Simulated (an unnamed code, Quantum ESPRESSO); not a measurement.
# Zr(0001), 4 layers, one monolayer of S on fcc sites against a metal electrode, part 5 of 6

Wanted: the capacitance of Zr(0001), 4 layers, one monolayer of S on fcc sites by the effective screening medium.

Quantum ESPRESSO 7.5; plane-wave DFT, PBE, GBRV ultrasoft pseudopotentials; geometry by the unnamed code with PAW datasets.

So far. Step 8 (Ground state: charge 0.0542 e): The electrode's potential over the Fermi level goes from 8.568 to 11.388 eV, the far face's from 4.188 to 4.182 eV. Step 8 (Ground state: charge 0.0542 e): Gauss's law asks for a slope of 180.95 q/A = 1.085 eV/Å in the gap; the run gives 1.087.

**10. Self-consistent run: constant Fermi level -3.5 eV**

GC-SCF turns the question round: the Fermi level is set (gcscf_mu, against the electrode) and the charge is found.

Input file mu0.in:

```
&control
  prefix = 'mu0'
  outdir = './out'
  pseudo_dir = './pseudo'
  calculation = 'scf'
  tprnfor = .true.
/
&system
  ibrav = 0
  nat = 5
  ntyp = 2
  ecutwfc = 40
  ecutrho = 200
  occupations = 'smearing'
  smearing = 'mv'
  degauss = 0.02
  assume_isolated = 'esm'
  esm_bc = 'bc3'
  lgcscf = .true.
  gcscf_mu = -3.5
  gcscf_conv_thr = 0.001
/
&electrons
  conv_thr = 1e-09
  mixing_beta = 0.2
  electron_maxstep = 160
  mixing_mode = 'TF'
  diagonalization = 'rmm-davidson'
  diago_rmm_conv = .false.
  diago_full_acc = .true.
/
ATOMIC_SPECIES
  Zr  91.2240  zr_pbe_v1.uspp.F.UPF
  S   32.0600  s_pbe_v1.4.uspp.F.UPF
CELL_PARAMETERS angstrom
  3.22999999998630 0.00000000000000 0.00000000000000
  1.61499999999315 2.79726205421187 0.00000000000000
  0.00000000000000 0.00000000000000 25.71808500000000
ATOMIC_POSITIONS crystal
  Zr  0.666666666667 0.666666666667 -0.107813000259
  Zr  -0.000000000000 -0.000000000000 -0.007778530359
  Zr  0.666666666667 0.666666666667 0.094231483546
  Zr  -0.000000000000 -0.000000000000 0.196352236674
  S   0.333333333333 0.333333333333 0.259900529327
K_POINTS automatic
  12 12 1 0 0 0
```

Started as:

```console
> OMP_NUM_THREADS=1 mpirun -n 4 pw.x -nk 4 -in mu0.in > mu0.out
```

Output:

```text
[banner, memory and clock lines left out]
Program PWSCF v.7.5 starts
[citation notice left out]

[...]
Message from routine iosys:
[...]
Message from routine setup:
[...]
bravais-lattice index     =            0
     lattice parameter (alat)  =       6.1038  a.u.
     unit-cell volume          =    1568.0897 (a.u.)^3
     number of atoms/cell      =            5
     number of atomic types    =            2
     number of electrons       =        54.00
     number of Kohn-Sham states=           32
     kinetic-energy cutoff     =      40.0000  Ry
     charge density cutoff     =     200.0000  Ry
     scf convergence threshold =      1.0E-09
     mixing beta               =       0.2000
     number of iterations used =            8  TF        mixing
     Exchange-correlation=  SLA  PW   PBX  PBC
                           (   1   4   3   4   0   0   0)

     Effective Screening Medium Method
     Boundary Conditions: Vacuum-Slab-Metal
     total charge in unit cell        =   0.0000
     grid points for fit at edges     =        4

     >>>>> Grand-Canonical SCF is activated <<<<<
     Initial Total Charge  =     0.000000 e
     Target Fermi Energy   =    -3.500000 eV
     Thr. of Fermi Energy  =     0.001000 eV
     Wave-shift of Kerker  =     0.400000 bohr^-1
     Wave-shift of Hartree =     1.500000 bohr^-1
     Mixing Rate of Fermi  =     0.050000

[...]
PseudoPot. # 1 for Zr read from file:
     ./pseudo/zr_pbe_v1.uspp.F.UPF
     Pseudo is Ultrasoft + core correction, Zval = 12.0
     Generated by new atomic code, or converted to UPF format
     Using radial grid of  887 points,  6 beta functions with:
                l(1) =   0
                l(2) =   0
                l(3) =   1
                l(4) =   1
                l(5) =   2
                l(6) =   2
     Q(r) pseudized with  6 coefficients,  rinner =    1.200   1.200   1.200
                                                       1.200   1.200

     PseudoPot. # 2 for S  read from file:
     ./pseudo/s_pbe_v1.4.uspp.F.UPF
     Pseudo is Ultrasoft + core correction, Zval =  6.0
     Generated by new atomic code, or converted to UPF format
     Using radial grid of  907 points,  6 beta functions with:
                l(1) =   0
                l(2) =   0
                l(3) =   1
                l(4) =   1
                l(5) =   2
                l(6) =   2
     Q(r) pseudized with  8 coefficients,  rinner =    1.300   1.300   1.300
                                                       1.300   1.300

     atomic species   valence    mass     pseudopotential
     Zr               12.00    91.22400     Zr( 1.00)
     S                 6.00    32.06000     S ( 1.00)

      6 Sym. Ops. (no inversion) found

[...]
number of k points=    19  Marzari-Vanderbilt smearing, width (Ry)=  0.0200
[...]
Dense  grid:    74985 G-vectors     FFT dimensions: (  27,  27, 225)

     Smooth grid:    53775 G-vectors     FFT dimensions: (  25,  25, 200)

     Initial potential from superposition of free atoms

     starting charge      53.9914, renormalised to      54.0000

     negative rho (up, down):  2.411E-01 0.000E+00
     Starting wfcs are   56 randomized atomic wfcs

     Self-consistent Calculation

     iteration #  1     ecut=    40.00 Ry     beta= 0.20
     Davidson diagonalization with overlap
     ethr =  1.00E-05,  avg # of iterations = 22.7

     negative rho (up, down):  2.413E-01 0.000E+00

     total energy              =    -420.79109937 Ry
     estimated scf accuracy    <       0.13558696 Ry

     total charge of GC-SCF    =      -0.02068190 e
     the Fermi energy          =      -7.47295988 eV
                        (error :       3.97295988 eV)

     iteration #  2     ecut=    40.00 Ry     beta= 0.20
[...]
negative rho (up, down):  2.414E-01 0.000E+00

[...]
total energy              =    -420.74266809 Ry
     estimated scf accuracy    <       0.10450778 Ry

     total charge of GC-SCF    =      -0.02618969 e
     the Fermi energy          =      -4.73119208 eV
                        (error :       1.23119208 eV)

     iteration #  3     ecut=    40.00 Ry     beta= 0.20
     RMM-DIIS diagonalization
     c_bands:  2 eigenvalues not converged
     c_bands:  4 eigenvalues not converged
     c_bands:  3 eigenvalues not converged
[...]
negative rho (up, down):  2.414E-01 0.000E+00

[...]
total energy              =    -420.74844961 Ry
     estimated scf accuracy    <       0.07928236 Ry

     total charge of GC-SCF    =      -0.02687951 e
     the Fermi energy          =      -3.19900462 eV
                        (error :       0.30099538 eV)

     iteration #  4     ecut=    40.00 Ry     beta= 0.20
     RMM-DIIS diagonalization
[...]
negative rho (up, down):  2.420E-01 0.000E+00

[...]
total energy              =    -420.76891180 Ry
     estimated scf accuracy    <       0.03923844 Ry

     total charge of GC-SCF    =      -0.03162485 e
     the Fermi energy          =      -3.89165112 eV
                        (error :       0.39165112 eV)

     iteration #  5     ecut=    40.00 Ry     beta= 0.20
[...]
negative rho (up, down):  2.425E-01 0.000E+00

[...]
total energy              =    -420.71191987 Ry
     estimated scf accuracy    <       0.12265190 Ry

     total charge of GC-SCF    =      -0.02938434 e
     the Fermi energy          =      -4.01962420 eV
                        (error :       0.51962420 eV)

     iteration #  6     ecut=    40.00 Ry     beta= 0.20
     RMM-DIIS diagonalization
     c_bands:  1 eigenvalues not converged
     c_bands:  1 eigenvalues not converged
[...]
negative rho (up, down):  2.431E-01 0.000E+00

[...]
total energy              =    -420.75798303 Ry
     estimated scf accuracy    <       0.00694318 Ry

     total charge of GC-SCF    =      -0.02969513 e
     the Fermi energy          =      -3.62279270 eV
                        (error :       0.12279270 eV)

[...]
iteration # 34     ecut=    40.00 Ry     beta= 0.20
     RMM-DIIS diagonalization
[...]
negative rho (up, down):  2.460E-01 0.000E+00

[...]
total energy              =    -420.75865886 Ry
     estimated scf accuracy    <          6.6E-09 Ry

     total charge of GC-SCF    =      -0.02224876 e
     the Fermi energy          =      -3.50011360 eV
                        (error :       0.00011360 eV)

     iteration # 35     ecut=    40.00 Ry     beta= 0.20
[...]
negative rho (up, down):  2.460E-01 0.000E+00

[...]
total energy              =    -420.75857856 Ry
     estimated scf accuracy    <          2.0E-09 Ry

     total charge of GC-SCF    =      -0.02225027 e
     the Fermi energy          =      -3.49988825 eV
                        (error :       0.00011175 eV)

     iteration # 36     ecut=    40.00 Ry     beta= 0.20
     RMM-DIIS diagonalization
[...]
negative rho (up, down):  2.460E-01 0.000E+00

[...]
total energy              =    -420.75853921 Ry
     estimated scf accuracy    <          1.7E-09 Ry

     total charge of GC-SCF    =      -0.02224642 e
     the Fermi energy          =      -3.49986844 eV
                        (error :       0.00013156 eV)

     iteration # 37     ecut=    40.00 Ry     beta= 0.20
     RMM-DIIS diagonalization
[...]
negative rho (up, down):  2.460E-01 0.000E+00

[...]
End of self-consistent calculation

          k = 0.0000 0.0000 0.0000 (  6709 PWs)   bands (ev):

   -52.5345 -52.2171 -52.0654 -51.8837 -30.7856 -30.4245 -30.1673 -30.1673
   -30.1281 -29.8872 -29.8872 -29.8177 -29.7419 -29.7419 -29.6125 -29.6125
   -16.4433  -8.6863  -8.1127  -7.3151  -6.5762  -4.6129  -4.6129  -4.0152
    -3.5860  -3.0008  -2.7664  -2.6249  -2.6249  -2.5266  -2.5266  -2.4882

          k = 0.0000 0.0962 0.0000 (  6685 PWs)   bands (ev):

   -52.5288 -52.2113 -52.0598 -51.8780 -30.7729 -30.4169 -30.2191 -30.1785
   -30.1220 -29.9336 -29.8983 -29.8299 -29.7757 -29.7529 -29.6595 -29.6232
   -16.3727  -8.5030  -7.9527  -7.1542  -6.3968  -5.0793  -4.6090  -3.8831
    -3.6428  -3.1201  -3.0067  -2.8677  -2.6475  -2.4667  -2.3801  -2.3663

[...]
the Fermi energy is    -3.4999 ev

!    total energy              =    -420.75812084 Ry
     estimated scf accuracy    <          7.5E-10 Ry

!    total charge of GC-SCF    =      -0.02220907 e
     smearing contrib. (-TS)   =      -0.00167856 Ry
     internal energy E=F+TS    =    -420.75644228 Ry

     The total energy is F=E-TS. E is the sum of the following terms:
     one-electron contribution =  -39636.41709447 Ry
     hartree contribution      =   19806.80779532 Ry
     xc contribution           =     -79.55837115 Ry
     ewald contribution        =   19488.40551485 Ry
     pot.stat. contrib. (-muN) =       0.00571318 Ry

     convergence has been achieved in  37 iterations

     negative rho (up, down):  2.460E-01 0.000E+00

     Forces acting on atoms (cartesian axes, Ry/au):

     atom    1 type  1   force =     0.00000000    0.00000000    0.02022752
     atom    2 type  1   force =     0.00000000    0.00000000   -0.01985585
     atom    3 type  1   force =     0.00000000    0.00000000    0.00104377
     atom    4 type  1   force =     0.00000000    0.00000000   -0.00247697
     atom    5 type  2   force =     0.00000000    0.00000000    0.00131609

     Total force =     0.028502     Total SCF correction =     0.000275

[...]
```

This step gave:

- Fermi energy: -3.500 eV
- charge found by GC-SCF: -0.02221 e
- slope of the potential above: -0.4452 eV/Å
- vacuum line at the upper end of the cell, over the Fermi level: 3.499 eV

The potential energy, planar mean oscillates, so the rows of the table below give means over windows of 2.63 Å about each position, cut where the curve ends. Its maxima inside the range that stand out by 2 % of the span (Å: eV): -1.5: -0.0857, 1.1: -0.0403, 3.8: 0.173, 5.9: -5.13, 8.6: 5.27. Its minima: -2.7: -26.8, -0.2: -26.6, 2.4: -26.5, 5.0: -26.6, 6.6: -12.5.

Electrostatic potential energy of an electron; zero at the Fermi level. Potential energy, planar mean against z; means over each step:

| z (Å) | potential energy, planar mean (eV) |
| --- | --- |
| -11.49 | 4.18 |
| -8.86 | 4.18 |
| -6.22 | 4.08 |
| -3.59 | -8.76 |
| -0.96 | -11.0 |
| 1.67 | -10.7 |
| 4.30 | -10.6 |
| 6.93 | -4.07 |
| 9.56 | 4.92 |
| 12.19 | 3.96 |

Gauss's law asks for a slope of 180.95 q/A = -0.445 eV/Å in the gap; the run gives -0.445.

**11. SCF with pw.x: constant Fermi level -4.5 eV**

mu1.in, as its differences from the input of step 10:

```diff
@@ -1,3 +1,3 @@
 &control
-  prefix = 'mu0'
+  prefix = 'mu1'
   outdir = './out'
@@ -19,3 +19,3 @@
   lgcscf = .true.
-  gcscf_mu = -3.5
+  gcscf_mu = -4.5
   gcscf_conv_thr = 0.001
```

Started as:

```console
> OMP_NUM_THREADS=1 mpirun -n 4 pw.x -nk 4 -in mu1.in > mu1.out
```

Output:

```text
[banner, memory and clock lines left out]
Program PWSCF v.7.5 starts
[...]
Message from routine iosys:
[...]
Message from routine setup:
[...]
number of electrons       =        54.00
     number of Kohn-Sham states=           32
     kinetic-energy cutoff     =      40.0000  Ry
     charge density cutoff     =     200.0000  Ry
[...]
number of k points=    19  Marzari-Vanderbilt smearing, width (Ry)=  0.0200
[...]
Dense  grid:    74985 G-vectors     FFT dimensions: (  27,  27, 225)
[...]
negative rho (up, down):  2.411E-01 0.000E+00
     Starting wfcs are   56 randomized atomic wfcs
[...]
negative rho (up, down):  2.413E-01 0.000E+00
[...]
estimated scf accuracy    <       0.13223723 Ry
[...]
the Fermi energy          =      -7.52295988 eV
[...]
negative rho (up, down):  2.413E-01 0.000E+00
[...]
estimated scf accuracy    <       0.16256857 Ry
[...]
the Fermi energy          =      -5.74766060 eV
[...]
negative rho (up, down):  2.414E-01 0.000E+00
[...]
estimated scf accuracy    <       0.09476825 Ry
[...]
the Fermi energy          =      -4.01120963 eV
[...]
negative rho (up, down):  2.423E-01 0.000E+00
[...]
estimated scf accuracy    <       0.03215812 Ry
[...]
the Fermi energy          =      -4.72566885 eV
[...]
negative rho (up, down):  2.427E-01 0.000E+00
[...]
estimated scf accuracy    <       0.15964874 Ry
[...]
the Fermi energy          =      -4.91465171 eV
[...]
negative rho (up, down):  2.429E-01 0.000E+00
[...]
estimated scf accuracy    <       0.01465586 Ry
[...]
the Fermi energy          =      -4.46139778 eV
[...]
negative rho (up, down):  2.439E-01 0.000E+00
[...]
estimated scf accuracy    <       0.00431667 Ry
[...]
the Fermi energy          =      -4.40907765 eV
[...]
negative rho (up, down):  2.450E-01 0.000E+00
[...]
estimated scf accuracy    <       0.00103241 Ry
[...]
the Fermi energy          =      -4.48933344 eV
[...]
negative rho (up, down):  2.454E-01 0.000E+00
[...]
estimated scf accuracy    <       0.00125811 Ry
[...]
the Fermi energy          =      -4.36412029 eV
[...]
negative rho (up, down):  2.460E-01 0.000E+00
[...]
estimated scf accuracy    <       0.00033657 Ry
[...]
the Fermi energy          =      -4.57723890 eV
[...]
negative rho (up, down):  2.460E-01 0.000E+00
[...]
estimated scf accuracy    <       0.00014281 Ry
[...]
the Fermi energy          =      -4.48476754 eV
[...]
negative rho (up, down):  2.460E-01 0.000E+00
[...]
estimated scf accuracy    <       0.00045279 Ry
[...]
the Fermi energy          =      -4.51515776 eV
[...]
negative rho (up, down):  2.459E-01 0.000E+00
[...]
estimated scf accuracy    <       0.00040950 Ry
[...]
the Fermi energy          =      -4.52899492 eV
[...]
negative rho (up, down):  2.457E-01 0.000E+00
[...]
estimated scf accuracy    <       0.00007857 Ry
[...]
the Fermi energy          =      -4.49964024 eV
[...]
negative rho (up, down):  2.457E-01 0.000E+00
[...]
estimated scf accuracy    <       0.00007056 Ry
[...]
the Fermi energy          =      -4.50921056 eV
[...]
negative rho (up, down):  2.457E-01 0.000E+00
[...]
estimated scf accuracy    <       0.00000838 Ry
[...]
the Fermi energy          =      -4.48922863 eV
[...]
negative rho (up, down):  2.457E-01 0.000E+00
[...]
estimated scf accuracy    <       0.00000565 Ry
[...]
the Fermi energy          =      -4.48903268 eV
[...]
negative rho (up, down):  2.457E-01 0.000E+00
[...]
estimated scf accuracy    <       0.00000508 Ry
[...]
the Fermi energy          =      -4.48936318 eV
[...]
negative rho (up, down):  2.457E-01 0.000E+00
[...]
estimated scf accuracy    <       0.00000382 Ry
[...]
the Fermi energy          =      -4.49031627 eV
[...]
negative rho (up, down):  2.458E-01 0.000E+00
[...]
estimated scf accuracy    <       0.00000201 Ry
[...]
the Fermi energy          =      -4.49198292 eV
[...]
negative rho (up, down):  2.458E-01 0.000E+00
[...]
estimated scf accuracy    <       0.00000180 Ry
[...]
the Fermi energy          =      -4.49431151 eV
[...]
negative rho (up, down):  2.458E-01 0.000E+00
[...]
estimated scf accuracy    <       0.00000411 Ry
[...]
the Fermi energy          =      -4.49866174 eV
[...]
negative rho (up, down):  2.458E-01 0.000E+00
[...]
estimated scf accuracy    <       0.00000112 Ry
[...]
the Fermi energy          =      -4.49593985 eV
[...]
negative rho (up, down):  2.458E-01 0.000E+00
[...]
estimated scf accuracy    <       0.00000049 Ry
[...]
the Fermi energy          =      -4.49538980 eV
[...]
negative rho (up, down):  2.458E-01 0.000E+00
[...]
estimated scf accuracy    <       0.00000050 Ry
[...]
the Fermi energy          =      -4.49710051 eV
[...]
negative rho (up, down):  2.457E-01 0.000E+00
[...]
estimated scf accuracy    <       0.00000027 Ry
[...]
the Fermi energy          =      -4.49657738 eV
[...]
negative rho (up, down):  2.457E-01 0.000E+00
[...]
estimated scf accuracy    <       0.00000031 Ry
[...]
the Fermi energy          =      -4.49836642 eV
[...]
negative rho (up, down):  2.458E-01 0.000E+00
[...]
estimated scf accuracy    <       0.00000015 Ry
[...]
the Fermi energy          =      -4.49877030 eV
[...]
negative rho (up, down):  2.458E-01 0.000E+00
[...]
estimated scf accuracy    <       0.00000009 Ry
[...]
the Fermi energy          =      -4.49973220 eV
[...]
negative rho (up, down):  2.458E-01 0.000E+00
[...]
estimated scf accuracy    <       0.00000004 Ry
[...]
the Fermi energy          =      -4.49989006 eV
[...]
negative rho (up, down):  2.459E-01 0.000E+00
[...]
estimated scf accuracy    <       0.00000003 Ry
[...]
the Fermi energy          =      -4.49980489 eV
[...]
negative rho (up, down):  2.460E-01 0.000E+00
[...]
estimated scf accuracy    <       0.00000002 Ry
[...]
the Fermi energy          =      -4.49996268 eV
[...]
negative rho (up, down):  2.460E-01 0.000E+00
[...]
estimated scf accuracy    <       0.00000001 Ry
[...]
the Fermi energy          =      -4.49986781 eV
[...]
negative rho (up, down):  2.460E-01 0.000E+00
[...]
estimated scf accuracy    <          5.0E-09 Ry
[...]
the Fermi energy          =      -4.50014299 eV
[...]
negative rho (up, down):  2.460E-01 0.000E+00
[...]
estimated scf accuracy    <          6.2E-09 Ry
[...]
the Fermi energy          =      -4.49998989 eV
[...]
negative rho (up, down):  2.460E-01 0.000E+00
[...]
estimated scf accuracy    <          3.0E-09 Ry
[...]
the Fermi energy          =      -4.49999974 eV
[...]
negative rho (up, down):  2.460E-01 0.000E+00
[...]
estimated scf accuracy    <          2.2E-09 Ry
[...]
the Fermi energy          =      -4.50004451 eV
[...]
negative rho (up, down):  2.460E-01 0.000E+00
[...]
the Fermi energy is    -4.4999 ev
!    total energy              =    -420.75683180 Ry
     estimated scf accuracy    <          6.9E-10 Ry
!    total charge of GC-SCF    =      -0.01240766 e
     smearing contrib. (-TS)   =      -0.00172835 Ry
     internal energy E=F+TS    =    -420.75510345 Ry
[...]
one-electron contribution =  -39632.47377747 Ry
     hartree contribution      =   19802.86177071 Ry
     xc contribution           =     -79.55271530 Ry
     ewald contribution        =   19488.40551485 Ry
[...]
convergence has been achieved in  38 iterations
     negative rho (up, down):  2.460E-01 0.000E+00
[...]
Total force =     0.028348     Total SCF correction =     0.000635
[...]
```

Numbers from this step:

| Item | Value |
| --- | --- |
| Fermi energy | -4.500 eV |
| charge found by GC-SCF | -0.01241 e |
| vacuum line at the lower end of the cell, over the Fermi level | 4.192 eV |
| slope of the potential above | -0.2487 eV/Å |
| vacuum line at the upper end of the cell, over the Fermi level | 4.500 eV |

Gauss's law asks for a slope of 180.95 q/A = -0.248 eV/Å in the gap; the run gives -0.249.

(Continued in part 6 of 6.)

[Logs are printed without paths, hosts, clocks, repeated set-up lines and the standing remarks that a program may print on its own settings, such as how far it seeks lower states.]

[Hosts, paths, dates, database ids (printed as entryN), source tags and the programs' standing remarks are cut or masked in the printed files.]

[Maps of the electrostatic potential energy from the unnamed code leave out the sawtooth potential of an applied field or a dipole correction, so their vacuum need not be flat; planar profiles and work functions include it.]
